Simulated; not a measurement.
## Mn, dhcp: geometry optimisation

Computed with DFT, PBE, plane waves (420 eV) with PAW, scalar-relativistic.

k-point mesh 14×14×4, Fermi-Dirac smearing 0.1 eV, no spin polarisation. Cell and atoms relax.

Starting structure:

```xyz
4
Lattice="2.5518 0.0000 0.0000 -1.2759 2.2099 0.0000 0.0000 0.0000 8.3341" Properties=species:S:1:pos:R:3 pbc="T T T"
Mn    0.0000    0.0000    0.0000
Mn    0.0000    0.0000    4.1671
Mn    0.0000    1.4733    2.0835
Mn    1.2759    0.7366    6.2506
```

Problem. What cell does the relaxation end in?

Solution. P6_3/mmc with a = 2.485 Å, c = 8.018 Å (c/a = 3.227); 10.72 Å³ per atom against 11.75 at the start (-8.8 %).

Problem. How much energy does the relaxation gain?

Solution. 73.9 meV per atom.

Path of the relaxation (the plane waves are chosen anew near the end, which can shift the energy a little):

```csv
step,E − E(final) (meV/atom),V (Å³/atom),P (GPa),max force (eV/Å)
0,73.91,11.750,-20.87,0.000
1,3.14,10.921,-4.98,0.000
2,-0.22,10.682,0.98,0.000
3,-0.32,10.720,-0.02,0.000
4,-0.32,10.719,0.00,0.000
5,0.00,10.719,0.03,0.000
```

Spin polarisation is off here; a magnetic state may lie lower.

Timing: the PBE relaxation behind this (4 atoms in its input) took 52 s (wall time) on one thread of Intel Xeon Platinum 8259CL (Skylake/Cascade Lake). Launch command: `dft run input.yaml --threads 1 --pin off --max-ram 3584MiB --backend cpu --events-out ev --progress --plain --runs-dir out`. The host was shared, so the time is rough. The program was a development build.
